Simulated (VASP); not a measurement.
# ZrS2 in VASP: a series of runs

The runs below take ZrS2 through single point, with PBE+D3(BJ).

All numbers are computed with VASP 6.6.1; they aren't measurements. Logs are shortened: lines on timing, memory, paths and dates and some standing lists are left out, and cuts for length are marked.

**1. The slab as given**

The cell holds a slab with vacuum, 3 atoms: a = 3.652 Å, b = 3.652 Å, c = 32.000 Å, α = 90.00°, β = 90.00°, γ = 120.00°.

The cell was built by a generator and needn't be a form met in nature.

**2. Single point, PBE+D3(BJ)**

Input file INCAR:

```
ALGO     = Normal         # electronic algorithm
DIPOL    = 0.5 0.5 0.500
EDIFF    = 1E-7           # SCF threshold, eV
ENCUT    = 520            # plane-wave cutoff, eV
GGA      = PE             # functional
IDIPOL   = 3            
ISIF     = 2              # what is computed and relaxed
ISMEAR   = 0              # smearing method
IVDW     = 12             # dispersion correction
LASPH    = T              # aspherical terms in the spheres
LCHARG   = T              # write CHGCAR
LDIPOL   = T            
LELF     = T              # ELF
LREAL    = F              # projectors in reciprocal space
LVACPOTAV= T            
LVHAR    = T            
LWAVE    = F              # write WAVECAR
NBANDS   = 19             # bands
NELM     = 60             # most SCF steps
PREC     = Accurate       # precision mode
SIGMA    = 0.1            # smearing width, eV
```

Input file KPOINTS:

```
k-points
0
Gamma
  6 6 1
```

Input file POSCAR:

```
ZrS2
1.0
    3.6524064873      0.0000000000      0.0000000000
   -1.8262032436      3.1630768029      0.0000000000
    0.0000000000      0.0000000000     32.0000000000
Zr S
1 2
Direct
    0.0000000000      0.0000000000      0.5000000000
    0.3333333333      0.6666666667      0.5454933587
    0.6666666667      0.3333333333      0.4545066413
```

Potentials or basis: VASP PAW PBE potentials, release 64 (Zr_sv, S).

Started as:

```bash
> cat potpaw_PBE.64/Zr_sv/POTCAR potpaw_PBE.64/S/POTCAR > POTCAR
> mpirun -np 1 vasp_std > vasp.out
```

OUTCAR:

```text
EDIFF = 1E-7
   ENCUT = 520
   GGA = PE
   ISIF = 2
   ISMEAR = 0
   IVDW = 12
   LASPH = T
   LREAL = F
   NELM = 60
   PREC = Accurate
 IVDW          = 12

 ion  position               nearest neighbor table
   1  0.000  0.000  0.500-   2 2.56   3 2.56   2 2.56   3 2.56   3 2.56   2 2.56
   2  0.333  0.667  0.545-   1 2.56   1 2.56   1 2.56
   3  0.667  0.333  0.455-   1 2.56   1 2.56   1 2.56

  LATTYP: Found a hexagonal cell.
 ALAT       =     3.6524064873
 C/A-ratio  =     8.7613468302

  Lattice vectors:

 A1 = (   3.6524064873,   0.0000000000,   0.0000000000)
 A2 = (  -1.8262032436,   3.1630768029,   0.0000000000)
 A3 = (   0.0000000000,   0.0000000000,  32.0000000000)

Analysis of symmetry for initial positions (statically):
=====================================================================
 Subroutine PRICEL returns:
 Original cell was already a primitive cell.

 Routine SETGRP: Setting up the symmetry group for a
 hexagonal supercell.

 Subroutine GETGRP returns: Found 12 space group operations
 (whereof 12 operations were pure point group operations)
 out of a pool of 24 trial point group operations.

The static configuration has the point symmetry D_3d.

Analysis of symmetry for dynamics (positions and initial velocities):
=====================================================================
 Subroutine PRICEL returns:
 Original cell was already a primitive cell.

 Routine SETGRP: Setting up the symmetry group for a
 hexagonal supercell.

 Subroutine GETGRP returns: Found 12 space group operations
 (whereof 12 operations were pure point group operations)
 out of a pool of 24 trial point group operations.

The dynamic configuration has the point symmetry D_3d.

 Subroutine INISYM returns: Found 12 space group operations
 (whereof 12 operations are pure point group operations),
 and found     1 'primitive' translations

----------------------------------------------------------------------------------------

                                     Primitive cell

  volume of cell :     369.6910

  direct lattice vectors                    reciprocal lattice vectors
     3.652406487  0.000000000  0.000000000     0.273792088  0.158073936  0.000000000
    -1.826203244  3.163076803  0.000000000     0.000000000  0.316147872  0.000000000
     0.000000000  0.000000000 32.000000000     0.000000000  0.000000000  0.031250000

  length of vectors
[... 73 lines left out ...]
   ISYM   =      2    0-nonsym 1-usesym 2-fastsym
   POTIM  = 0.5000    time-step for ionic-motion
   TEBEG  =    0.0;   TEEND  =   0.0 temperature during run
   PSTRESS=    0.0 pullay stress
   NELECT =      24.0000    total number of electrons
   NUPDOWN=      -1.0000    fix difference up-down
   EMIN   =  10.00;   EMAX   =-10.00  energy-range for DOS
   EFERMI =   0.00;   METHOD = LEGACY
   ISMEAR =     0;   SIGMA  =   0.10  broadening in eV -4-tet -1-fermi 0-gaus
   EFERMI_NEDOS =   21; number of points for ismear=-14 and -15
   IALGO  =     38    algorithm
   IMIX   =      4    mixing-type and parameters
     AMIX     =   0.40;   BMIX     =  1.00
     AMIX_MAG =   1.60;   BMIX_MAG =  1.00
  volume/ion in A,a.u.               =     123.23       831.60
  Fermi-wavevector in a.u.,A,eV,Ry     =   0.657959  1.243363  5.890103  0.432910
  Thomas-Fermi vector in A             =   1.729631
   LORBIT       =      0    0 simple, 1 ext, 2 COOP (PROOUT), +10 PAW based schemes
   GGA     = PE    functional components
   LHFCALC =     F    Hartree Fock is set to
   AEXX    =    0.0000 exact exchange contribution
   IVDW    =    12    specifies the selected vdW correction
   LEPSILON=     F    determine dielectric tensor
   LRPA    =     F    only Hartree local field effects (RPA)
 non-spin polarized calculation
 Gauss-broadening in eV      SIGMA  =   0.10
  energy-cutoff  :      520.00
  volume of cell :      369.69
 maximum number of plane-waves:      9981
 NGX is ok and might be reduce to    28
   NGX = 13   NGY = 13   NGZ =119

 dipolmoment           0.000000      0.000000      0.000000 electrons x Angstroem

 number of electron      24.0000001 magnetization

 dipolmoment           0.000000      0.000000     -0.000000 electrons x Angstroem

 Free energy of the ion-electron system (eV)
  ---------------------------------------------------
  ext. energy  EPLUGINS =         0.00000000
  ---------------------------------------------------
  free energy    TOTEN  =       -21.41834992 eV

  energy without entropy =      -21.41834992  energy(sigma->0) =      -21.41834992

 E-fermi :  -3.8471     XC(G=0):  -2.0766

 val. band max:       -4.3857232618   @ k =   0.0000   0.0000   0.0000
 cond. band min:      -3.2748157554   @ k =   0.5000  -0.0000   0.0000
 fundamental gap:      1.1109075064
 Fermi energy:        -3.8470542206

 k-point     1 :       0.0000    0.0000    0.0000
  band No.  band energies     occupation
      1     -53.2554      2.00000
      2     -31.3227      2.00000
      3     -31.1615      2.00000
      4     -31.1615      2.00000
      5     -16.8138      2.00000
      6     -15.6618      2.00000
[... 131 lines left out ...]
      6     -15.6377      2.00000
[... 11 lines left out ...]
     18       4.2352      0.00000
     19       4.7044      0.00000

------------------------ aborting loop because EDIFF is reached ----------------------------------------

 vacuum level on the upper side and lower side of the slab       (xc-potential included)        -0.133        -0.133

 Edisp (eV)   -0.73544

 E8    (eV) :    -0.3338

  FORCE on cell =-STRESS in cart. coord.  units (eV):
  Direction    XX          YY          ZZ          XY          YZ          ZX
  --------------------------------------------------------------------------------------
  -------------------------------------------------------------------------------------
  Total      -0.01936    -0.01936     0.00132    -0.00000     0.00000     0.00000
  in kB      -0.08391    -0.08391     0.00574    -0.00000     0.00000     0.00000
  external pressure =       -0.05 kB  Pullay stress =        0.00 kB

 VOLUME and BASIS-vectors are now :
 -----------------------------------------------------------------------------
  energy-cutoff  :      520.00
  volume of cell :      369.69
      direct lattice vectors                 reciprocal lattice vectors
     3.652406487  0.000000000  0.000000000     0.273792088  0.158073936  0.000000000
    -1.826203244  3.163076803  0.000000000     0.000000000  0.316147872  0.000000000
     0.000000000  0.000000000 32.000000000     0.000000000  0.000000000  0.031250000

 POSITION                                       TOTAL-FORCE (eV/Angst)
 -----------------------------------------------------------------------------------
      0.00000      0.00000     16.00000         0.000000      0.000000     -0.000000
     -0.00000      2.10872     17.45579        -0.000000      0.000000      0.009413
      1.82620      1.05436     14.54421         0.000000      0.000000     -0.009413
 -----------------------------------------------------------------------------------
    total drift:                               -0.000000     -0.000000     -0.000000

  FREE ENERGIE OF THE ION-ELECTRON SYSTEM (eV)
  ---------------------------------------------------
  free  energy   TOTEN  =       -22.1537878315 eV

  energy  without entropy=      -22.1537878315  energy(sigma->0) =      -22.15378783

 vacuum level on the upper side and lower side of the slab         2.010         2.010
```

Run time: 53 s. Hardware: 1 thread of Intel Xeon 6975P-C (Granite Rapids), shared host; peak memory 0.47 GiB.

What came out:

- Free energy: -22.1538 eV
- Largest force: 0.009 eV/Å
- Band gap on the k mesh: 1.11 eV, indirect (least direct gap 1.68 eV)
- Dispersion energy per atom: -0.245 eV
- Ionisation potential of the upper face: 6.40 eV

Forces in eV/Å, atoms in the order of the input:
```
Zr   0.000  0.000  0.000
S    0.000  0.000  0.009
S    0.000  0.000 -0.009
```

Levels at points of the mesh, in eV from the valence-band top:
```csv
k point,band 10,band 11,band 12,band 13,band 14,band 15
"(0.00, 0.00, 0.00)",-0.87,0.00,0.00,1.68,1.68,2.58
"(0.50, 0.00, 0.00)",-2.28,-1.18,-0.93,1.11,3.43,3.75
```

PBE gaps usually lie below the measured ones, often by a third to a half.

**3. Single point, PBE+D3(BJ)**

This run uses another cell than the first one, of 132.24 Å³/atom, 1.073 times its volume.

Input file INCAR:

```
PREC = Accurate ; ENCUT = 520
EDIFF = 1E-7 ; ISMEAR = 0
SIGMA = 0.1 ; LREAL = False
LASPH = True ; NELM = 60
ALGO = Normal ; ISIF = 2
LWAVE = False ; LCHARG = False
LDIPOL = True ; IDIPOL = 3
DIPOL = 0.5 0.5 0.500 ; GGA = PE
IVDW = 12 ; NBANDS = 19
```

Input file KPOINTS:

```
regular mesh
0
Gamma
  6 6 1
```

Input file POSCAR:

```
ZrS2
1.0
    3.7835880000      0.0000000000      0.0000000000
   -1.8917940000      3.2766833255      0.0000000000
    0.0000000000      0.0000000000     32.0000000000
Zr S
1 2
Direct
    0.0000000000      0.0000000000      0.5000000000
    0.3333333333      0.6666666667      0.5501420627
    0.6666666667      0.3333333333      0.4498579373
```

Potentials or basis: VASP PAW PBE potentials, release 64 (Zr_sv, S).

Started as:

```bash
> cat potpaw_PBE.64/Zr_sv/POTCAR potpaw_PBE.64/S/POTCAR > POTCAR
> mpirun -np 1 vasp_std > vasp.out
```

OUTCAR:

```text
PREC = Accurate
   ENCUT = 520
   EDIFF = 1E-7
   ISMEAR = 0
   LREAL = False
   LASPH = True
   NELM = 60
   ISIF = 2
   GGA = PE
   IVDW = 12
 IVDW          = 12

 ion  position               nearest neighbor table
   1  0.000  0.000  0.500-   2 2.71   3 2.71   3 2.71   2 2.71   3 2.71   2 2.71
   2  0.333  0.667  0.550-   1 2.71   1 2.71   1 2.71
   3  0.667  0.333  0.450-   1 2.71   1 2.71   1 2.71

  LATTYP: Found a hexagonal cell.
 ALAT       =     3.7835880000
 C/A-ratio  =     8.4575804765

  Lattice vectors:

 A1 = (   3.7835880000,   0.0000000000,   0.0000000000)
 A2 = (  -1.8917940000,   3.2766833255,   0.0000000000)
 A3 = (   0.0000000000,   0.0000000000,  32.0000000000)

Analysis of symmetry for initial positions (statically):
=====================================================================
 Subroutine PRICEL returns:
 Original cell was already a primitive cell.

 Routine SETGRP: Setting up the symmetry group for a
 hexagonal supercell.

 Subroutine GETGRP returns: Found 12 space group operations
 (whereof 12 operations were pure point group operations)
 out of a pool of 24 trial point group operations.

The static configuration has the point symmetry D_3d.

Analysis of symmetry for dynamics (positions and initial velocities):
=====================================================================
 Subroutine PRICEL returns:
 Original cell was already a primitive cell.

 Routine SETGRP: Setting up the symmetry group for a
 hexagonal supercell.

 Subroutine GETGRP returns: Found 12 space group operations
 (whereof 12 operations were pure point group operations)
 out of a pool of 24 trial point group operations.

The dynamic configuration has the point symmetry D_3d.

 Subroutine INISYM returns: Found 12 space group operations
 (whereof 12 operations are pure point group operations),
 and found     1 'primitive' translations

----------------------------------------------------------------------------------------
[... 101 lines left out ...]
   LORBIT       =      0    0 simple, 1 ext, 2 COOP (PROOUT), +10 PAW based schemes
   GGA     = PE    functional components
   LHFCALC =     F    Hartree Fock is set to
   AEXX    =    0.0000 exact exchange contribution
   IVDW    =    12    specifies the selected vdW correction
   LEPSILON=     F    determine dielectric tensor
   LRPA    =     F    only Hartree local field effects (RPA)
 non-spin polarized calculation
 Gauss-broadening in eV      SIGMA  =   0.10
  energy-cutoff  :      520.00
  volume of cell :      396.72
 maximum number of plane-waves:     10723
   NGX = 15   NGY = 15   NGZ =119

 number of electron      24.0000001 magnetization

 dipolmoment           0.000000      0.000000     -0.000000 electrons x Angstroem

 Free energy of the ion-electron system (eV)
  ---------------------------------------------------
  ext. energy  EPLUGINS =         0.00000000
  ---------------------------------------------------
  free energy    TOTEN  =       -20.99596629 eV

  energy without entropy =      -20.99596629  energy(sigma->0) =      -20.99596629

 E-fermi :  -4.1452     XC(G=0):  -2.0592

 val. band max:       -4.5760792938   @ k =   0.0000   0.0000   0.0000
 cond. band min:      -3.6885161661   @ k =   0.5000   0.0000   0.0000
 fundamental gap:      0.8875631277
 Fermi energy:        -4.1451730701

 k-point     1 :       0.0000    0.0000    0.0000
  band No.  band energies     occupation
      1     -54.0340      2.00000
      2     -31.9741      2.00000
      3     -31.8899      2.00000
      4     -31.8899      2.00000
      5     -16.4655      2.00000
      6     -15.7232      2.00000
[... 131 lines left out ...]
      6     -15.5773      2.00000
[... 11 lines left out ...]
     18       3.1159      0.00000
     19       3.7439      0.00000

------------------------ aborting loop because EDIFF is reached ----------------------------------------

 vacuum level on the upper side and lower side of the slab       (xc-potential included)        -0.009        -0.009

 Edisp (eV)   -0.65941

 E8    (eV) :    -0.2992

  FORCE on cell =-STRESS in cart. coord.  units (eV):
  Direction    XX          YY          ZZ          XY          YZ          ZX
  --------------------------------------------------------------------------------------
  -------------------------------------------------------------------------------------
  Total      -5.10494    -5.10494    -6.15919     0.00000     0.00000    -0.00000
  in kB     -20.61640   -20.61640   -24.87402     0.00000     0.00000    -0.00000
  external pressure =      -22.04 kB  Pullay stress =        0.00 kB

 VOLUME and BASIS-vectors are now :
 -----------------------------------------------------------------------------
  energy-cutoff  :      520.00
  volume of cell :      396.72
      direct lattice vectors                 reciprocal lattice vectors
     3.783588000  0.000000000  0.000000000     0.264299390  0.152593324  0.000000000
    -1.891794000  3.276683326  0.000000000     0.000000000  0.305186648  0.000000000
     0.000000000  0.000000000 32.000000000     0.000000000  0.000000000  0.031250000

 POSITION                                       TOTAL-FORCE (eV/Angst)
 -----------------------------------------------------------------------------------
      0.00000      0.00000     16.00000         0.000000      0.000000     -0.000000
     -0.00000      2.18446     17.60455        -0.000000     -0.000000     -1.911592
      1.89179      1.09223     14.39545        -0.000000      0.000000      1.911592
 -----------------------------------------------------------------------------------
    total drift:                               -0.000000     -0.000000      0.000000

  FREE ENERGIE OF THE ION-ELECTRON SYSTEM (eV)
  ---------------------------------------------------
  free  energy   TOTEN  =       -21.6553748678 eV

  energy  without entropy=      -21.6553748677  energy(sigma->0) =      -21.65537487

 vacuum level on the upper side and lower side of the slab         1.918         1.918
```

stdout:

```text
POSCAR found type information on POSCAR ZrS
 POSCAR found :  2 types and       3 ions
 scaLAPACK will be used
 LDA part: xc-table for (Slater+PW92), standard interpolation
 POSCAR, INCAR and KPOINTS ok, starting setup
 FFT: planning ... GRIDC
 FFT: planning ... GRID_SOFT
 FFT: planning ... GRID
 WAVECAR not read
 entering main loop
```

Run time: 54 s. Hardware: 1 thread of Intel Xeon 6975P-C (Granite Rapids), shared host; peak memory 0.43 GiB.

What came out:

```yaml
Free_energy: -21.6554 eV
Largest_force: 1.912 eV/Å
Band_gap_on_the_k_mesh: 0.89 eV, indirect (least direct gap 1.56 eV)
Dispersion_energy_per_atom: -0.220 eV
```

Forces in eV/Å, atoms in the order of the input:
```
Zr   0.000  0.000  0.000
S    0.000  0.000 -1.912
S    0.000  0.000  1.912
```
